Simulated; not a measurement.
# The 1T-MgI2 monolayer between two gates

Wanted: Fermi level and gate voltage of the 1T-MgI2 monolayer as it is charged.

Program: an electronic-structure code. Level of theory: plane-wave DFT, PBEsol-D3(BJ), built-in PAW. Results are calculated unless marked as measured.

## (1) Set-up

The cell holds 3 atoms: 2 I and 1 Mg. Cell: a = 4.200 Å, b = 4.200 Å, c = 36.192 Å, α = 90.0°, β = 90.0°, γ = 120.0°. Vacuum lies along c.

## (2) Relaxing the slab

The starting cell is a guess, so the in-plane lattice and the atoms are relaxed first, with the slab cut off from its images along the normal.

File input.yaml:

```yaml
crystal:
  lattice:
    - [4.2, 0.0, 0.0]
    - [-2.1, 3.6373066959, 0.0]
    - [0.0, 0.0, 36.1921035849]
  atoms:
    - { symbol: I, position: [0.6666666667, 0.3333333333, 0.4641896529] }
    - { symbol: Mg, position: [0.0, 0.0, 0.5] }
    - { symbol: I, position: [0.3333333333, 0.6666666667, 0.5358103471] }
  periodic: [true, true, false]
kpoints:
  mp_grid: { grid: [12, 12, 1] }
hamiltonian:
  xc: pbesol
  dispersion: d3bj
scf:
  occupations: { method: fermi_dirac, width: 0.05 }
  convergence: { dr2_threshold: 1.0e-09 }
relax:
  f_tol: 0.004
  max_steps: 90
  cell: {}
output:
  write_potential: true
  write_density: true
  volumetric_format: npy
```

Run with:

```bash
$ dft run input.yaml --threads 4 --pin off --max-ram 12288MiB --backend cpu --events-out ev --progress --plain --runs-dir out
```

Numbers of over 12 decimals in the logs are rounded to 6 here.

Output:

```text
Warning: relax.cell: scf.convergence.dr2_threshold = 1e-9 eV is looser than the 1.89201545488e-10 eV advised for a relaxation that steers and ends on the stress (1e-10 eV for each atom of the cell: 3, times the square of relax.cell.stress_2d_tol = 0.05 N/m over 12.6 Å (the atoms' height at the walk's start and 5 Å past either face), 3.971e-2 GPa, over a crystal's default 0.05). What an SCF threshold leaves in a stress goes as its square root, and in the free energy as the threshold itself, and one threshold admits the most on a small cell: [figures from the program's tests cut] Set scf.convergence.dr2_threshold to 1.89201545488e-10 eV or tighter. [rest of the remark cut]
Engine: dft, aarch64-unknown-linux-gnu
Pseudopotentials: kind: paw
Pseudopotential: I, paw, valence charge 17, recommended cutoff 420 eV (normal), I.paw
Pseudopotential: Mg, paw, valence charge 10, recommended cutoff 420 eV (normal), Mg.paw
Functional definition: PBEsol
  exchange = pbesol_x
  correlation = pbesol_c
Crystal: 3 atoms, lattice volume = 552.895 Å³
Basis set: ecut = 420 eV, 10627 PW (Γ), exchange–correlation on 60×60×486 points (8 copies of the dense FFT grid, shifted against one another)
Bands: 27, of which v1, the nominal top of the filled ones, is band 22 counted from 1 (21 counted from 0)
Symmetry: 12 space group operations
Space group: P-3m1 (ITA 164), of the structure as read, at distance tolerance 8.2e-5 Å
k-points: 19 of 144
Non-local potential: I, projectors of the file, l = 0: 2, l = 1: 2, l = 2: 2, l = 3: 2
Non-local potential: Mg, projectors of the file, l = 0: 3, l = 1: 2, l = 2: 1
PAW form: soft (Blöchl's): semilocal exchange-correlation on the pseudo side does not see the compensation charge
PAW frozen core: I, regenerated for the run's functional, and the local potential with it (the file was generated under x = pbe(κ = 0.804, μ = 0.219515), c = pbe(β = 0.066725))
PAW frozen core: Mg, regenerated for the run's functional, and the local potential with it (the file was generated under x = pbe(κ = 0.804, μ = 0.219515), c = pbe(β = 0.066725))
PAW one-centre angular grid: I, 590 points (default); XC on 64 Gauss nodes
PAW one-centre angular grid: Mg, 110 points (default); XC on 64 Gauss nodes
Initial density: superposition of atomic densities (neutral atoms: chi_scale 0, normalization atom), corrected by the library's trained network
Initial wavefunctions: pseudopotential atomic-orbital guess
Functional: x = pbesol(κ = 0.804, μ = 0.123457), c = pbesol(β = 0.046)
SCF iter   1: F=—  HF=-16779.700944 eV  |F-HF|=—  |Δ(HF+E_count)|=         —  Δρ=9.70e-4  dr2=7.01e-3  ethr=1.77e-3  ⟨swp⟩=20.7  Hψ=4597  notcnv=0
preconditioner: auto → Resta (q_TF=auto, 1.789 Å⁻¹)  ε∞=1.4  [insulator: Δε(μ)=3.446 eV  Ē_g=10.482 eV  σ=0.050 eV  W_gap=1.00  n_scr=50 (ndim 8)  ℏωp=6.3 eV  f_vac=0.815  D(μ)=0.00/eV (n_scr^D=0)  ε∞_Penn≈1.4  vacuum switching on, ρ_ref=8.0e-3 e/Å³]
SCF iter   2: F=—  HF=-16779.697843 eV  |F-HF|=—  |Δ(HF+E_count)|=   3.10e-3  Δρ=4.35e-4  dr2=7.76e-4  ethr=1.59e-5  ⟨swp⟩=3.7  Hψ=1428  notcnv=0  defer=19
SCF iter   3: F=—  HF=-16779.698177 eV  |F-HF|=—  |Δ(HF+E_count)|=   3.33e-4  Δρ=1.91e-4  dr2=1.58e-4  ethr=1.76e-6  ⟨swp⟩=3.6  Hψ=1096  notcnv=0  defer=19
SCF iter   4: F=—  HF=-16779.698415 eV  |F-HF|=—  |Δ(HF+E_count)|=   2.38e-4  Δρ=3.84e-5  dr2=1.03e-5  ethr=3.58e-7  ⟨swp⟩=3.3  Hψ=798  notcnv=0  defer=19
SCF iter   5: F=—  HF=-16779.698415 eV  |F-HF|=—  |Δ(HF+E_count)|=   4.14e-7  Δρ=5.06e-6  dr2=2.49e-7  ethr=2.35e-8  ⟨swp⟩=3.0  Hψ=811  notcnv=0  defer=19
SCF iter   6: F=—  HF=-16779.698373 eV  |F-HF|=—  |Δ(HF+E_count)|=   4.23e-5  Δρ=1.33e-6  dr2=9.25e-9  ethr=5.66e-10  ⟨swp⟩=4.0  Hψ=1192  notcnv=0  defer=19
SCF iter   7: F=-16779.698373 eV  HF=-16779.698373 eV  |F-HF|=3.30e-9  |Δ(HF+E_count)|=   3.21e-7  Δρ=2.10e-7  dr2=4.65e-10  ethr=2.27e-12  ⟨swp⟩=13.1  Hψ=3912  notcnv=0
SCF 1 converged in 7 iterations: F = -16779.698373 eV  dr2 = 4.65e-10
  greatest PAW one-centre occupation: 1.000 electrons in one spin orbital (limit 2), on the Mg atom at site 1 (counted from 0), in its partial waves of l = 0
relax step   1: F+E_penalty+E_count = -16779.69837346 eV  Δ(F+E_penalty+E_count) = +0.000e0 eV  max|allowed force component| = 2.115e0 eV/Å  Δτ_max = 0.0000 Å  P = +3.329 N/m  Ω = 552.895 Å³  fix = [c, alpha, beta]  reactions: c +0.000 N/m  (7 SCF iters, accepted)
Crystal: 3 atoms, lattice volume = 556.036 Å³
Basis set: ecut = 420 eV, 10747 PW (Γ), exchange–correlation on 60×60×486 points (8 copies of the dense FFT grid, shifted against one another)
Initial density: handed on by an earlier stage of this run
Initial wavefunctions: those handed on with the density
iter 1 solved again at ethr=9.85e-5 eV; its pass at ethr=3.10e-3 eV (dr2=4.33e-2 eV) is discarded
SCF iter   1: F=—  HF=-16780.267440 eV  |F-HF|=—  |Δ(HF+E_count)|=         —  Δρ=2.33e-3  dr2=3.55e-2  ethr=9.85e-5  ⟨swp⟩=3.1  Hψ=4024  notcnv=0
preconditioner: auto → Resta (q_TF=auto, 1.788 Å⁻¹)  ε∞=1.4  [insulator: Δε(μ)=3.844 eV  Ē_g=10.216 eV  σ=0.050 eV  W_gap=1.00  n_scr=50 (ndim 8)  ℏωp=6.3 eV  f_vac=0.805  D(μ)=0.00/eV (n_scr^D=0)  ε∞_Penn≈1.4  vacuum switching on, ρ_ref=7.6e-3 e/Å³]
SCF iter   2: F=—  HF=-16780.259840 eV  |F-HF|=—  |Δ(HF+E_count)|=   7.60e-3  Δρ=1.14e-3  dr2=5.56e-3  ethr=8.07e-5  ⟨swp⟩=3.4  Hψ=852  notcnv=0
SCF iter   3: F=—  HF=-16780.258984 eV  |F-HF|=—  |Δ(HF+E_count)|=   8.56e-4  Δρ=4.96e-4  dr2=1.29e-3  ethr=1.26e-5  ⟨swp⟩=4.0  Hψ=1091  notcnv=0
SCF iter   4: F=—  HF=-16780.258867 eV  |F-HF|=—  |Δ(HF+E_count)|=   1.18e-4  Δρ=7.46e-5  dr2=2.93e-5  ethr=2.93e-6  ⟨swp⟩=2.7  Hψ=683  notcnv=0
SCF iter   5: F=—  HF=-16780.258863 eV  |F-HF|=—  |Δ(HF+E_count)|=   3.44e-6  Δρ=1.59e-5  dr2=1.50e-6  ethr=6.66e-8  ⟨swp⟩=3.1  Hψ=836  notcnv=0
SCF iter   6: F=—  HF=-16780.258820 eV  |F-HF|=—  |Δ(HF+E_count)|=   4.30e-5  Δρ=4.07e-6  dr2=5.96e-8  ethr=3.41e-9  ⟨swp⟩=3.4  Hψ=903  notcnv=0
SCF iter   7: F=—  HF=-16780.258820 eV  |F-HF|=—  |Δ(HF+E_count)|=   2.16e-8  Δρ=7.04e-7  dr2=2.47e-9  ethr=1.35e-10  ⟨swp⟩=3.5  Hψ=1170  notcnv=0
SCF iter   8: F=-16780.258820 eV  HF=-16780.258820 eV  |F-HF|=1.82e-10  |Δ(HF+E_count)|=   4.39e-9  Δρ=1.69e-7  dr2=9.82e-11  ethr=2.27e-12  ⟨swp⟩=11.7  Hψ=3226  notcnv=0
SCF 2 converged in 8 iterations: F = -16780.258820 eV  dr2 = 9.82e-11
[...]
SCF iter   2: F=—  HF=-16780.377911 eV  |F-HF|=—  |Δ(HF+E_count)|=   3.75e-3  Δρ=8.49e-4  dr2=2.92e-3  ethr=3.78e-5  ⟨swp⟩=2.9  Hψ=807  notcnv=0
SCF iter   3: F=—  HF=-16780.377412 eV  |F-HF|=—  |Δ(HF+E_count)|=   4.99e-4  Δρ=3.80e-4  dr2=8.08e-4  ethr=6.63e-6  ⟨swp⟩=4.1  Hψ=1151  notcnv=0  defer=1
SCF iter   4: F=—  HF=-16780.377290 eV  |F-HF|=—  |Δ(HF+E_count)|=   1.22e-4  Δρ=6.07e-5  dr2=1.65e-5  ethr=1.84e-6  ⟨swp⟩=2.6  Hψ=659  notcnv=0  defer=1
SCF iter   5: F=—  HF=-16780.377287 eV  |F-HF|=—  |Δ(HF+E_count)|=   2.86e-6  Δρ=1.13e-5  dr2=6.58e-7  ethr=3.75e-8  ⟨swp⟩=3.2  Hψ=837  notcnv=0  defer=1
SCF iter   6: F=—  HF=-16780.377243 eV  |F-HF|=—  |Δ(HF+E_count)|=   4.34e-5  Δρ=3.06e-6  dr2=3.44e-8  ethr=1.50e-9  ⟨swp⟩=3.6  Hψ=1129  notcnv=0  defer=1
SCF iter   7: F=—  HF=-16780.377243 eV  |F-HF|=—  |Δ(HF+E_count)|=   2.96e-8  Δρ=7.26e-7  dr2=1.42e-9  ethr=7.82e-11  ⟨swp⟩=3.1  Hψ=1011  notcnv=0  defer=1
SCF iter   8: F=-16780.377243 eV  HF=-16780.377243 eV  |F-HF|=4.00e-11  |Δ(HF+E_count)|=   4.66e-9  Δρ=2.06e-7  dr2=1.24e-10  ethr=2.27e-12  ⟨swp⟩=11.6  Hψ=3212  notcnv=0
SCF 3 converged in 8 iterations: F = -16780.377243 eV  dr2 = 1.24e-10
relax step   3: F+E_penalty+E_count = -16780.37724338 eV  Δ(F+E_penalty+E_count) = -1.184e-1 eV  max|allowed force component| = 1.076e-1 eV/Å  Δτ_max = 0.1339 Å  P = -0.616 N/m  Ω = 541.422 Å³  energy of the carried Pulay correction = +2.462e-4 eV  fix = [c, alpha, beta]  reactions: c -0.000 N/m  (8 SCF iters, accepted)
[...]
relax step   4: F+E_penalty+E_count = -16780.39169254 eV  Δ(F+E_penalty+E_count) = -1.445e-2 eV  max|allowed force component| = 4.817e-2 eV/Å  Δτ_max = 0.0474 Å  P = -0.452 N/m  Ω = 529.210 Å³  energy of the carried Pulay correction = +5.140e-4 eV  fix = [c, alpha, beta]  reactions: c -0.000 N/m  (7 SCF iters, accepted)
[...]
relax step   5: F+E_penalty+E_count = -16780.39474011 eV  Δ(F+E_penalty+E_count) = -3.048e-3 eV  max|allowed force component| = 4.837e-2 eV/Å  Δτ_max = 0.0092 Å  P = -0.197 N/m  Ω = 522.466 Å³  energy of the carried Pulay correction = +6.645e-4 eV  fix = [c, alpha, beta]  reactions: c -0.000 N/m  (6 SCF iters, accepted)
[...]
relax step   6: F+E_penalty+E_count = -16780.39554160 eV  Δ(F+E_penalty+E_count) = -8.015e-4 eV  max|allowed force component| = 9.476e-3 eV/Å  Δτ_max = 0.0075 Å  P = +0.000 N/m  Ω = 519.846 Å³  energy of the carried Pulay correction = +7.235e-4 eV  fix = [c, alpha, beta]  reactions: c +0.000 N/m  (6 SCF iters, accepted)
[...]
relax step   7: F+E_penalty+E_count = -16780.39557048 eV  Δ(F+E_penalty+E_count) = -2.888e-5 eV  max|allowed force component| = 7.676e-5 eV/Å  Δτ_max = 0.0023 Å  P = -0.003 N/m  Ω = 519.535 Å³  energy of the carried Pulay correction = +7.305e-4 eV  fix = [c, alpha, beta]  reactions: c -0.000 N/m  (5 SCF iters, accepted)
Initial wavefunctions: pseudopotential atomic-orbital guess (no wavefunctions were taken with the density)
iter 1 solved again at ethr=1.48e-6 eV; its pass at ethr=3.10e-3 eV (dr2=6.52e-4 eV) is discarded
SCF iter   1: F=—  HF=-16780.394759 eV  |F-HF|=—  |Δ(HF+E_count)|=         —  Δρ=2.16e-5  dr2=4.34e-7  ethr=1.48e-6  ⟨swp⟩=4.9  Hψ=5919  notcnv=0
eigensolver tolerance schedule: the retry pair's looser diagonalisation over-reported the residual by 1499.01 of it (diagonalisation noise at 2.53 of the residual, at the tolerance the schedule requests for it); recorded, not acted on — ethr = c·dr2/N_el stays at c = 1.0e-1
preconditioner: auto → Resta (q_TF=auto, 1.808 Å⁻¹)  ε∞=1.4  [insulator: Δε(μ)=3.586 eV  Ē_g=10.103 eV  σ=0.050 eV  W_gap=1.00  n_scr=38 (ndim 8)  ℏωp=6.5 eV  f_vac=0.795  D(μ)=0.00/eV (n_scr^D=0)  ε∞_Penn≈1.4  vacuum switching on, ρ_ref=7.4e-3 e/Å³]
SCF iter   2: F=—  HF=-16780.394817 eV  |F-HF|=—  |Δ(HF+E_count)|=   5.78e-5  Δρ=9.15e-6  dr2=7.22e-8  ethr=9.87e-10  ⟨swp⟩=4.5  Hψ=1270  notcnv=0
SCF iter   3: F=—  HF=-16780.394817 eV  |F-HF|=—  |Δ(HF+E_count)|=   1.07e-7  Δρ=2.46e-6  dr2=1.76e-8  ethr=1.64e-10  ⟨swp⟩=3.9  Hψ=1094  notcnv=0
SCF iter   4: F=—  HF=-16780.394817 eV  |F-HF|=—  |Δ(HF+E_count)|=   6.22e-9  Δρ=8.08e-7  dr2=4.04e-9  ethr=4.00e-11  ⟨swp⟩=3.9  Hψ=1175  notcnv=0
SCF iter   5: F=-16780.394817 eV  HF=-16780.394817 eV  |F-HF|=8.73e-11  |Δ(HF+E_count)|=    0.00e0  Δρ=1.15e-7  dr2=3.92e-11  ethr=2.27e-12  ⟨swp⟩=18.3  Hψ=3735  notcnv=0
SCF 8 converged in 5 iterations: F = -16780.394817 eV  dr2 = 3.92e-11
relax step   8: F+E_penalty+E_count = -16780.39481738 eV  Δ(F+E_penalty+E_count) = +7.531e-4 eV  max|allowed force component| = 5.928e-5 eV/Å  Δτ_max = 0.0000 Å  P = -0.003 N/m  Ω = 519.535 Å³  fix = [c, alpha, beta]  reactions: c -0.000 N/m  stress off target by 2.77e-3 N/m on what of the cell is left free  SCF on the basis re-selected at this cell (its energy is not comparable with the rows above)  (5 SCF iters)
basis re-selected at this cell: Δ(F+E_penalty+E_count) = +7.531e-4 eV, ΔP = -0.000 N/m vs the last step (what re-selecting the basis moved, of the pressure what is left beyond the Pulay correction that the steps carried, after the strain that the cell walked since its last selection, with what the two solves' SCF thresholds leave and, on support functions, any second-order correction that the steps lacked; it is no m [...]
SCF converged after 5 iterations
Free energy (F): -16780.394817 eV
Harris-Foulkes:  -16780.394817 eV  (|F-HF|=8.73e-11)
Internal energy: -16780.394817 eV  (E = F + TS)
E sigma→0 (E₀):  -16780.394817 eV
Fermi energy:    -4.462538 eV
--- Per-component energies (eV) ---
  E_band       = -1613.793249
  E_kinetic    = 455.320129
  E_local      = -93927.153926  (includes V_loc(G=0)·N_el)
  E_nonlocal   = -80.948764
  E_hartree    = 46548.246616
  E_xc         = -283.210692
  E_vxc        = -294.311253  (∫ρ·V_xc dr)
  E_paw        = -9755.652594  (= ΣΔE_a)
  E_vpaw       = -863.192288  (= ΣTr[D̂ρ^β])
  E_aug_tail   = 0.000011  (compensation charges beyond the density's cutoff)
  E_ewald      = 40262.719717
  E_disp       = -0.598460  (pairwise vdW)
  E_core_change = 0.883146  (= ΣΔE_core)
  E_smearing   = -0.000000  (= −TS)
  E_closure    = -0.000000  (closes the sum)
  Σ components = -16780.394817   (vs F -16780.394817, Δ=0.00e0)
--- Forces (eV/Å), atoms counted from 1 ---
  atom   1  I      0.00000000    -0.00000000     0.00005928
  atom   2  Mg    -0.00000000    -0.00000000     0.00000000
  atom   3  I     -0.00000000     0.00000000    -0.00005928
  max |Σ_I F_I| component: 1.16e-18 eV/Å
--- 2D stress c σ (N/m, compression-positive) ---
       -0.002773      -0.000000      -0.000000
        0.000000      -0.002773      -0.000000
       -0.000000      -0.000000      -0.000000
  P = ½ c Tr σ = -0.0028 N/m
--- Band table (eV; the first three rows and the last of 19) ---
  k-point 0: bands = [... 18 lower, -6.5566, -6.5566, -6.2719, -6.2719, -2.1456, -1.4091 (-1.4091°), -0.3322 (-0.3336°), -0.2736, ... 1 higher]
  k-point 1: bands = [... 18 lower, -6.8267, -6.6533, -6.5472, -6.2938, -1.8720 (-1.8720°), -1.0853 (-1.0853°), -0.2897 (-0.2905°), -0.2868, ... 1 higher]
  k-point 2: bands = [... 18 lower, -7.1699, -6.9877, -6.8722, -6.3828, -1.4606 (-1.4606°), -0.8400 (-0.8400°), -0.2259 (-0.2262°), -0.0797, ... 1 higher]
  k-point 18: bands = [... 18 lower, -8.9489, -8.4521, -7.2166, -7.2166, -1.8815, 0.0012, 0.0012, 1.7317, ... 1 higher]
  ° read free of the cell's end (the report's vacuum.weakly_bound_levels)
--- Relaxed structure (7 steps of the walk, 7 accepted, 1 SCFs on fresh bases) ---
  F+E_penalty+E_count = -16780.39481738 eV   max|allowed force component| = 5.928e-5 eV/Å   (the final SCF, on the basis selected at the relaxed cell)
  cell:  # Å, volume = 519.5352 Å³
    - [4.071320, 0, 0]
    - [-2.035660, 3.525867, 0]
    - [0, 0, 36.1921035849]
  atoms:
    - { symbol: I, position: [0.666667, 0.333333, 0.453594] }
    - { symbol: Mg, position: [0, 0, 0.500000] }
    - { symbol: I, position: [0.333333, 0.666667, 0.546406] }
```

It took 31 s on 4 threads of Arm Neoverse V1, shared host; peak memory 0.93 GiB.

Relaxation path:

```
step  energy less that of the first step (eV)  largest force component (eV/Å)  volume (Å³)
   1                                   0.0000                          2.1145       552.90
   2                                  -0.5604                          0.7279       556.04
   3                                  -0.6789                          0.1076       541.42
   4                                  -0.6933                          0.0482       529.21
   5                                  -0.6964                          0.0484       522.47
   6                                  -0.6972                          0.0095       519.85
   7                                  -0.6972                          0.0001       519.54
  8*                                  -0.6964                          0.0001       519.54
```

Relaxation steps marked * repeat the geometry before them on a plane-wave basis chosen anew for their cell, so energy and pressure can jump there.

The run keeps the 12 symmetry operations that it works with, so distortions that break them were not tested.

```
cell as run  before  after  change
      a (Å)   4.200  4.071  -3.1 %
      b (Å)   4.200  4.071  -3.1 %
```

The atoms that moved most (Å, along periodic axes as changes of fractional coordinates times the final cell, across vacuum about the mean position):

```
atom     dx     dy      dz  length
  I1  0.000  0.000  -0.383   0.383
  I3  0.000  0.000   0.383   0.383
```

The relaxed structure:

```xyz
3
Lattice="4.0713 0.0000 0.0000 -2.0357 3.5259 0.0000 0.0000 0.0000 36.1921" Properties=species:S:1:pos:R:3
I     2.0357    1.1753   16.4165
Mg    0.0000    0.0000   18.0961
I     0.0000    2.3506   19.7756
```

Numbers from this step:

```yaml
gap_on_the_k_mesh: 3.586 eV
```

The lattice constant a goes from 4.200 to 4.071 Å.

(Continued in part 2 of 4.)

[Logs are printed without paths, hosts, clocks, repeated set-up lines and the standing remarks that a program may print on its own settings, such as how far it seeks lower states.]

[Hosts, paths, dates, database ids (printed as entryN), source tags and the programs' standing remarks are cut or masked in the printed files.]

[Maps of the electrostatic potential energy from the program leave out the sawtooth potential of an applied field or a dipole correction, so their vacuum need not be flat; planar profiles and work functions include it.]
